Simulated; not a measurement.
**ZrBr: reading a single point**

```
Br Zr
1.0
     1.95625    3.38832    0.00000
    -1.95625    3.38832    0.00000
     0.00000    0.00000    6.57695
Br Zr
2 2
Direct
  0.00000 0.00000 0.00000
  0.00000 0.00000 0.50000
  0.33330 0.33340 0.25000
  0.66660 0.66670 0.75000
```

Level: a composed functional ({exchange: rpbe, correlation: vwn5}), no spin polarisation; 420 eV; 10×10×5 Γ-centred mesh; fermi-dirac occupations (width 0.1 eV); the program, fixed geometry.

Question: What do density and ELF say about some of the short contacts?

Answer: Br–Zr at 2.79 Å: least valence density 0.26 e/Å³ and ELF 0.15 there. Br–Br at 3.29 Å: least valence density 0.13 e/Å³ and ELF 0.08 there. Both are smooth PAW fields, read partly inside the augmentation spheres.

Question: Are the atoms at rest?

Answer: The forces vanish by the symmetry of the sites.

Question: Which element gives electrons and which takes them?

Answer: Bader charges in e: Zr +1.09, Br -1.09. In the mean Zr gives up most and Br takes most.

Question: Metal or insulator?

Answer: It is a metal, with about 4.6 states/eV a cell as the mean within 0.25 eV of the Fermi level, mostly Zr d (81 %).

Question: What does the stress say?

Answer: The pressure is 11.9 GPa (compression positive), so with the atoms held at these fractions the cell would first expand. The principal stresses 9.3, 9.3, 17.2 GPa differ, so its shape would change too.

Origin: a known structure type with other elements, at an estimated volume, so it need not be a known compound. Caveats: many states at the Fermi level without spin polarisation, so a magnetic state may lie lower; forces of this functional can be a tenth off on these datasets.

Cost: the run behind this (4 atoms in its input) took 31 s on one thread (processor not recorded). The program was a development build.
